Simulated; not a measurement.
GeSe: the effect of target pressure

GeSe:

```
Ge Se
1.0
     0.00000    3.17383    3.17383
     3.17383    0.00000    3.17383
     3.17383    3.17383    0.00000
Ge Se
1 1
Direct
  0.00000 0.00000 0.00000
  0.75000 0.75000 0.75000
```

The cell was built by a generator and needn't be a form met in nature.

Alike in all runs:

```yaml
Program: an electronic-structure code
Task: relaxation of cell and atoms
Functional: PBEsol
Potentials_or_basis: built-in PAW
Cutoff: "420 eV (not typed: the program's choice for these potentials)"
k_mesh: 7 × 7 × 7
Occupations: fermi-dirac, width 0.05 eV
Spin: no spin polarisation
```

Each run relaxes the cell or the atoms first.

```tsv
target pressure	relaxed volume (Å³/atom)
0 GPa	30.27
2 GPa	28.84
5 GPa	27.16
10 GPa	?
20 GPa	22.35
30 GPa	20.48
```

Q: What does the run with target pressure 10 GPa give?

A: Relaxed volume 25.11 Å³/atom.

Worked out: In Murnaghan's law V^(-B') rises as a straight line in P. The other rows fit best with B' = 3.1, V0 = 30.24 Å³/atom and B0 = 40 GPa, which gives 25.10 Å³/atom at 10 GPa, against the run's 25.11.

Caveats: the plane-wave basis is chosen anew once the cell has moved, so the energies of steps on either side of that aren't comparable; the PAW data sets come from PBE, with cores solved anew for the run's functional, which leaves a small shift of forces and pressure; the volume moved by over 15 % (some runs).

Run times: 6 timed runs behind this (PBEsol cell relaxation; inputs of 2 atoms) took 5.2 to 9.9 s of wall time each (median 7.1 s), on 2 threads of Intel Xeon Platinum 8581C (Emerald Rapids). Launch command: `dft run input.yaml --threads 2 --pin off --max-ram 5632MiB --backend cpu --events-out ev --progress --plain --runs-dir out`. The hosts were shared, so the times are rough. The program was a development build.
